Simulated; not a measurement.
This is a relaxation of cell and atoms with the program on B3SbN2, ordered on the zincblende lattice (P3m1) with 6 atoms a cell; the level of theory is PBE. The start is a rough guess from atomic radii.

```yaml
crystal:
  lattice:
    - [2.8028150299, 0.0, 0.0]
    - [-1.401407515, 2.427309018, 0.0]
    - [0.0, 0.0, 6.8654666667]
  atoms:
    - { symbol: "N", position: [0.0, 0.0, 0.0] }
    - { symbol: "N", position: [0.3333333333, 0.6666666667, 0.3333333333] }
    - { symbol: Sb, position: [0.6666666667, 0.3333333333, 0.6666666667] }
    - { symbol: B, position: [0.3333333333, 0.6666666667, 0.0833333333] }
    - { symbol: B, position: [0.6666666667, 0.3333333333, 0.4166666667] }
    - { symbol: B, position: [0.0, 0.0, 0.75] }
kpoints:
  mp_grid: { grid: [12, 12, 4] }
hamiltonian:
  xc: pbe
scf:
  occupations: { method: fermi_dirac, width: 0.02 }
relax:
  f_tol: 0.005
  cell: {}
output:
  write_density: true
  write_potential: true
  elf: true
  volumetric_format: npy
```

Of the 29 recorded frames of the trajectory, 22 are shown, each with positions in Å and forces in eV/Å. Some frames, the last among them, repeat a geometry solved again on a basis re-selected at its cell; pressure is positive in compression.

Step 1: energy 0.0 meV/atom from step 1, largest force component 18.298 eV/Å, pressure +123.77 GPa
```xyz
6
Lattice="2.8028 0.0000 0.0000 -1.4014 2.4273 0.0000 0.0000 0.0000 6.8655" Properties=species:S:1:pos:R:3:forces:R:3 pbc="T T T"
N     0.0000    0.0000    0.0000    0.0000    0.0000    1.8375
N     0.0000    1.6182    2.2885    0.0000    0.0000   -2.3555
Sb    1.4014    0.8091    4.5770    0.0000    0.0000    2.2479
B     0.0000    1.6182    0.5721    0.0000    0.0000    0.4370
B     1.4014    0.8091    2.8606    0.0000    0.0000  -18.2976
B     0.0000    0.0000    5.1491    0.0000    0.0000   16.1306
```

Step 2: energy -1215.5 meV/atom from step 1, largest force component 9.275 eV/Å, pressure +44.39 GPa
```xyz
6
Lattice="2.9384 0.0000 0.0000 -1.4692 2.5447 0.0000 0.0000 0.0000 7.0055" Properties=species:S:1:pos:R:3:forces:R:3 pbc="T T T"
N     0.0000    0.0000    0.1054    0.0000    0.0000   -0.6152
N     0.0000    1.6965    2.2561    0.0000    0.0000   -2.8093
Sb    1.4692    0.8482    4.6788    0.0000    0.0000   -2.5634
B     0.0000    1.6965    0.5726    0.0000    0.0000    1.8672
B     1.4692    0.8482    2.7244    0.0000    0.0000   -5.1541
B     0.0000    0.0000    5.4249    0.0000    0.0000    9.2750
```

Step 3: energy -1628.2 meV/atom from step 1, largest force component 4.488 eV/Å, pressure +10.40 GPa
```xyz
6
Lattice="2.9716 0.0000 0.0000 -1.4858 2.5735 0.0000 0.0000 0.0000 7.3427" Properties=species:S:1:pos:R:3:forces:R:3 pbc="T T T"
N     0.0000    0.0000    0.1489    0.0000    0.0000   -0.8567
N     0.0000    1.7157    2.2618    0.0000    0.0000   -1.4253
Sb    1.4858    0.8578    4.8545    0.0000    0.0000   -0.8845
B     0.0000    1.7157    0.6395    0.0000    0.0000    1.0200
B     1.4858    0.8578    2.7564    0.0000    0.0000   -2.3417
B     0.0000    0.0000    5.8599    0.0000    0.0000    4.4880
```

Step 4: energy -1764.2 meV/atom from step 1, largest force component 1.070 eV/Å, pressure -0.77 GPa
```xyz
6
Lattice="2.9560 0.0000 0.0000 -1.4780 2.5599 0.0000 0.0000 0.0000 7.5517" Properties=species:S:1:pos:R:3:forces:R:3 pbc="T T T"
N     0.0000    0.0000    0.1903    0.0000    0.0000   -0.4361
N     0.0000    1.7066    2.2254    0.0000    0.0000    0.1862
Sb    1.4780    0.8533    4.9551    0.0000    0.0000   -0.0405
B     0.0000    1.7066    0.6859    0.0000    0.0000    0.1926
B     1.4780    0.8533    2.7287    0.0000    0.0000   -0.9725
B     0.0000    0.0000    6.2060    0.0000    0.0000    1.0701
```

Step 5: energy -1825.6 meV/atom from step 1, largest force component 1.392 eV/Å, pressure +0.69 GPa
```xyz
6
Lattice="2.8583 0.0000 0.0000 -1.4292 2.4754 0.0000 0.0000 0.0000 7.8714" Properties=species:S:1:pos:R:3:forces:R:3 pbc="T T T"
N     0.0000    0.0000    0.2220    0.0000    0.0000    0.6005
N     0.0000    1.6503    2.2659    0.0000    0.0000    0.9816
Sb    1.4292    0.8251    5.1203    0.0000    0.0000   -1.3922
B     0.0000    1.6503    0.7457    0.0000    0.0000   -0.5856
B     1.4292    0.8251    2.7519    0.0000    0.0000   -0.5643
B     0.0000    0.0000    6.6049    0.0000    0.0000    0.9596
```

Step 6: energy -1871.2 meV/atom from step 1, largest force component 1.305 eV/Å, pressure +1.90 GPa
```xyz
6
Lattice="2.8136 0.0000 0.0000 -1.4068 2.4367 0.0000 0.0000 0.0000 8.0453" Properties=species:S:1:pos:R:3:forces:R:3 pbc="T T T"
N     0.0000    0.0000    0.2578    0.0000    0.0000    0.8987
N     0.0000    1.6245    2.2914    0.0000    0.0000    0.9632
Sb    1.4068    0.8122    5.1820    0.0000    0.0000   -1.3053
B     0.0000    1.6245    0.7804    0.0000    0.0000   -0.7631
B     1.4068    0.8122    2.7552    0.0000    0.0000   -0.0607
B     0.0000    0.0000    6.8352    0.0000    0.0000    0.2674
```

Step 7: energy -1939.3 meV/atom from step 1, largest force component 1.368 eV/Å, pressure +3.58 GPa
```xyz
6
Lattice="2.7420 0.0000 0.0000 -1.3710 2.3746 0.0000 0.0000 0.0000 8.3800" Properties=species:S:1:pos:R:3:forces:R:3 pbc="T T T"
N     0.0000    0.0000    0.3326    0.0000    0.0000    0.3205
N     0.0000    1.5831    2.3834    0.0000    0.0000   -0.8439
Sb    1.3710    0.7915    5.2739    0.0000    0.0000   -0.9743
B     0.0000    1.5831    0.8379    0.0000    0.0000   -0.1931
B     1.3710    0.7915    2.8040    0.0000    0.0000    1.3676
B     0.0000    0.0000    7.2233    0.0000    0.0000    0.3231
```

Question: Estimate where the relaxation ends.

Answer: The middle of the trajectory is left out here.
Step 8: energy -1959.8 meV/atom from step 1, largest force component 0.589 eV/Å, pressure -0.06 GPa
```xyz
6
Lattice="2.7235 0.0000 0.0000 -1.3617 2.3586 0.0000 0.0000 0.0000 8.7233" Properties=species:S:1:pos:R:3:forces:R:3 pbc="T T T"
N     0.0000    0.0000    0.4054    0.0000    0.0000   -0.0688
N     0.0000    1.5724    2.4654    0.0000    0.0000   -0.5228
Sb    1.3617    0.7862    5.2841    0.0000    0.0000    0.2661
B     0.0000    1.5724    0.8967    0.0000    0.0000    0.5890
B     1.3617    0.7862    2.9479    0.0000    0.0000   -0.1649
B     0.0000    0.0000    7.6279    0.0000    0.0000   -0.0989
```

Step 9: energy -1961.4 meV/atom from step 1, largest force component 0.159 eV/Å, pressure +1.22 GPa
```xyz
6
Lattice="2.7178 0.0000 0.0000 -1.3589 2.3537 0.0000 0.0000 0.0000 8.7189" Properties=species:S:1:pos:R:3:forces:R:3 pbc="T T T"
N     0.0000    0.0000    0.4043    0.0000    0.0000   -0.0584
N     0.0000    1.5691    2.4430    0.0000    0.0000    0.1589
Sb    1.3589    0.7846    5.3099    0.0000    0.0000   -0.0053
B     0.0000    1.5691    0.9058    0.0000    0.0000   -0.0815
B     1.3589    0.7846    2.9292    0.0000    0.0000    0.1247
B     0.0000    0.0000    7.6253    0.0000    0.0000   -0.1383
```

Step 10: energy -1963.1 meV/atom from step 1, largest force component 0.332 eV/Å, pressure -1.64 GPa
```xyz
6
Lattice="2.7391 0.0000 0.0000 -1.3695 2.3721 0.0000 0.0000 0.0000 8.6455" Properties=species:S:1:pos:R:3:forces:R:3 pbc="T T T"
N     0.0000    0.0000    0.3880    0.0000    0.0000   -0.1464
N     0.0000    1.5814    2.4294    0.0000    0.0000    0.1148
Sb    1.3695    0.7907    5.2958    0.0000    0.0000    0.0218
B     0.0000    1.5814    0.8981    0.0000    0.0000   -0.3321
B     1.3695    0.7907    2.9141    0.0000    0.0000    0.1899
B     0.0000    0.0000    7.5270    0.0000    0.0000    0.1519
```

Step 11: energy -1964.2 meV/atom from step 1, largest force component 0.088 eV/Å, pressure -0.30 GPa
```xyz
6
Lattice="2.7346 0.0000 0.0000 -1.3673 2.3683 0.0000 0.0000 0.0000 8.5992" Properties=species:S:1:pos:R:3:forces:R:3 pbc="T T T"
N     0.0000    0.0000    0.3720    0.0000    0.0000    0.0705
N     0.0000    1.5789    2.4231    0.0000    0.0000   -0.0556
Sb    1.3673    0.7894    5.2861    0.0000    0.0000   -0.0073
B     0.0000    1.5789    0.8825    0.0000    0.0000   -0.0883
B     1.3673    0.7894    2.9121    0.0000    0.0000    0.0342
B     0.0000    0.0000    7.4724    0.0000    0.0000    0.0466
```

Step 19: energy -2049.7 meV/atom from step 1, largest force component 0.186 eV/Å, pressure +0.70 GPa
```xyz
6
Lattice="2.7194 0.0000 0.0000 -1.3597 2.3551 0.0000 0.0000 0.0000 9.5474" Properties=species:S:1:pos:R:3:forces:R:3 pbc="T T T"
N     0.0000    0.0000    0.5511    0.0000    0.0000    0.1855
N     0.0000    1.5700    2.6271    0.0000    0.0000    0.0239
Sb    1.3597    0.7850    5.5158    0.0000    0.0000   -0.0871
B     0.0000    1.5700    1.0758    0.0000    0.0000   -0.1854
B     1.3597    0.7850    3.1120    0.0000    0.0000    0.1644
B     0.0000    0.0000    8.5999    0.0000    0.0000   -0.1014
```

Step 20: energy -2049.5 meV/atom from step 1, largest force component 0.244 eV/Å, pressure -0.05 GPa
```xyz
6
Lattice="2.7222 0.0000 0.0000 -1.3611 2.3575 0.0000 0.0000 0.0000 9.6023" Properties=species:S:1:pos:R:3:forces:R:3 pbc="T T T"
N     0.0000    0.0000    0.5717    0.0000    0.0000   -0.2444
N     0.0000    1.5717    2.6413    0.0000    0.0000    0.0659
Sb    1.3611    0.7858    5.5147    0.0000    0.0000    0.0603
B     0.0000    1.5717    1.0837    0.0000    0.0000    0.0650
B     1.3611    0.7858    3.1326    0.0000    0.0000   -0.0812
B     0.0000    0.0000    8.6611    0.0000    0.0000    0.1344
```

Step 21: energy -2049.7 meV/atom from step 1, largest force component 0.048 eV/Å, pressure +0.05 GPa
```xyz
6
Lattice="2.7209 0.0000 0.0000 -1.3604 2.3563 0.0000 0.0000 0.0000 9.6099" Properties=species:S:1:pos:R:3:forces:R:3 pbc="T T T"
N     0.0000    0.0000    0.5652    0.0000    0.0000    0.0481
N     0.0000    1.5709    2.6441    0.0000    0.0000   -0.0235
Sb    1.3604    0.7854    5.5249    0.0000    0.0000   -0.0027
B     0.0000    1.5709    1.0850    0.0000    0.0000   -0.0132
B     1.3604    0.7854    3.1326    0.0000    0.0000    0.0082
B     0.0000    0.0000    8.6704    0.0000    0.0000   -0.0168
```

Step 22: energy -2049.7 meV/atom from step 1, largest force component 0.001 eV/Å, pressure -0.01 GPa
```xyz
6
Lattice="2.7214 0.0000 0.0000 -1.3607 2.3568 0.0000 0.0000 0.0000 9.6096" Properties=species:S:1:pos:R:3:forces:R:3 pbc="T T T"
N     0.0000    0.0000    0.5666    0.0000    0.0000   -0.0014
N     0.0000    1.5712    2.6433    0.0000    0.0000    0.0008
Sb    1.3607    0.7856    5.5241    0.0000    0.0000   -0.0008
B     0.0000    1.5712    1.0848    0.0000    0.0000    0.0015
B     1.3607    0.7856    3.1323    0.0000    0.0000   -0.0001
B     0.0000    0.0000    8.6704    0.0000    0.0000    0.0000
```

Step 23: energy -2056.8 meV/atom from step 1, largest force component 0.037 eV/Å, pressure +0.29 GPa
```xyz
6
Lattice="2.7214 0.0000 0.0000 -1.3607 2.3568 0.0000 0.0000 0.0000 9.6096" Properties=species:S:1:pos:R:3:forces:R:3 pbc="T T T"
N     0.0000    0.0000    0.5666    0.0000    0.0000    0.0171
N     0.0000    1.5712    2.6433    0.0000    0.0000    0.0373
Sb    1.3607    0.7856    5.5241    0.0000    0.0000   -0.0049
B     0.0000    1.5712    1.0848    0.0000    0.0000   -0.0311
B     1.3607    0.7856    3.1323    0.0000    0.0000   -0.0010
B     0.0000    0.0000    8.6704    0.0000    0.0000   -0.0174
```

Step 24: energy -2056.9 meV/atom from step 1, largest force component 0.027 eV/Å, pressure -0.05 GPa
```xyz
6
Lattice="2.7206 0.0000 0.0000 -1.3603 2.3561 0.0000 0.0000 0.0000 9.7038" Properties=species:S:1:pos:R:3:forces:R:3 pbc="T T T"
N     0.0000    0.0000    0.5844    0.0000    0.0000    0.0267
N     0.0000    1.5707    2.6656    0.0000    0.0000    0.0106
Sb    1.3603    0.7854    5.5471    0.0000    0.0000    0.0058
B     0.0000    1.5707    1.1026    0.0000    0.0000   -0.0141
B     1.3603    0.7854    3.1540    0.0000    0.0000   -0.0193
B     0.0000    0.0000    8.7799    0.0000    0.0000   -0.0096
```

Step 25: energy -2056.8 meV/atom from step 1, largest force component 0.017 eV/Å, pressure -0.04 GPa
```xyz
6
Lattice="2.7195 0.0000 0.0000 -1.3597 2.3551 0.0000 0.0000 0.0000 9.7307" Properties=species:S:1:pos:R:3:forces:R:3 pbc="T T T"
N     0.0000    0.0000    0.5907    0.0000    0.0000   -0.0173
N     0.0000    1.5701    2.6722    0.0000    0.0000   -0.0139
Sb    1.3597    0.7850    5.5542    0.0000    0.0000   -0.0013
B     0.0000    1.5701    1.1072    0.0000    0.0000    0.0121
B     1.3597    0.7850    3.1587    0.0000    0.0000    0.0075
B     0.0000    0.0000    8.8110    0.0000    0.0000    0.0129
```

Step 26: energy -2056.8 meV/atom from step 1, largest force component 0.001 eV/Å, pressure 0.00 GPa
```xyz
6
Lattice="2.7194 0.0000 0.0000 -1.3597 2.3551 0.0000 0.0000 0.0000 9.7305" Properties=species:S:1:pos:R:3:forces:R:3 pbc="T T T"
N     0.0000    0.0000    0.5904    0.0000    0.0000   -0.0001
N     0.0000    1.5700    2.6718    0.0000    0.0000    0.0002
Sb    1.3597    0.7850    5.5540    0.0000    0.0000   -0.0003
B     0.0000    1.5700    1.1074    0.0000    0.0000   -0.0001
B     1.3597    0.7850    3.1588    0.0000    0.0000   -0.0003
B     0.0000    0.0000    8.8112    0.0000    0.0000    0.0006
```

Step 27: energy -2057.2 meV/atom from step 1, largest force component 0.001 eV/Å, pressure +0.01 GPa
```xyz
6
Lattice="2.7194 0.0000 0.0000 -1.3597 2.3551 0.0000 0.0000 0.0000 9.7305" Properties=species:S:1:pos:R:3:forces:R:3 pbc="T T T"
N     0.0000    0.0000    0.5904    0.0000    0.0000    0.0013
N     0.0000    1.5700    2.6718    0.0000    0.0000    0.0008
Sb    1.3597    0.7850    5.5540    0.0000    0.0000   -0.0001
B     0.0000    1.5700    1.1074    0.0000    0.0000   -0.0011
B     1.3597    0.7850    3.1588    0.0000    0.0000   -0.0003
B     0.0000    0.0000    8.8112    0.0000    0.0000   -0.0006
```

Step 28: energy -2057.2 meV/atom from step 1, largest force component 0.000 eV/Å, pressure 0.00 GPa
```xyz
6
Lattice="2.7192 0.0000 0.0000 -1.3596 2.3549 0.0000 0.0000 0.0000 9.7363" Properties=species:S:1:pos:R:3:forces:R:3 pbc="T T T"
N     0.0000    0.0000    0.5915    0.0000    0.0000    0.0001
N     0.0000    1.5700    2.6731    0.0000    0.0000    0.0000
Sb    1.3596    0.7850    5.5554    0.0000    0.0000    0.0000
B     0.0000    1.5700    1.1085    0.0000    0.0000   -0.0001
B     1.3596    0.7850    3.1600    0.0000    0.0000   -0.0001
B     0.0000    0.0000    8.8180    0.0000    0.0000    0.0000
```

Step 29: energy -2057.2 meV/atom from step 1, largest force component 0.000 eV/Å, pressure 0.00 GPa
```xyz
6
Lattice="2.7192 0.0000 0.0000 -1.3596 2.3549 0.0000 0.0000 0.0000 9.7363" Properties=species:S:1:pos:R:3:forces:R:3 pbc="T T T"
N     0.0000    0.0000    0.5915    0.0000    0.0000    0.0002
N     0.0000    1.5700    2.6731    0.0000    0.0000    0.0001
Sb    1.3596    0.7850    5.5554    0.0000    0.0000    0.0000
B     0.0000    1.5700    1.1085    0.0000    0.0000   -0.0001
B     1.3596    0.7850    3.1600    0.0000    0.0000   -0.0001
B     0.0000    0.0000    8.8180    0.0000    0.0000    0.0000
```

In 25 steps the volume changed by +33.5 %; between the first SCF and the last, each on a basis chosen for its cell, the energy fell by 2057 meV an atom. Final cell: the symmetry is P3m1 (No. 156, trigonal); conventional cell a = 2.719 Å, c = 9.736 Å, 10.39 Å³ an atom. N has 4 B at 1.51–1.65 Å; N has 4 B at 1.56–1.64 Å; Sb has 1 B at 2.40 Å and 6 Sb at 2.72 Å; B has 4 N at 1.56–1.65 Å; B has 3 N at 1.64 Å and 1 Sb at 2.40 Å; B has 1 N at 1.51 Å.

Command: `dft run input.yaml --threads 4 --pin off --max-ram 6451MiB --backend cpu --events-out ev --progress --plain --runs-dir out`. It took 22 s on 4 threads of AMD EPYC 9B45 (Zen 5) (shared host), load about 0.1 per core; peak host memory 0.54 GiB.

Values at 0 K without nuclear motion; spin polarisation is off, and the phase may be a hypothetical one.
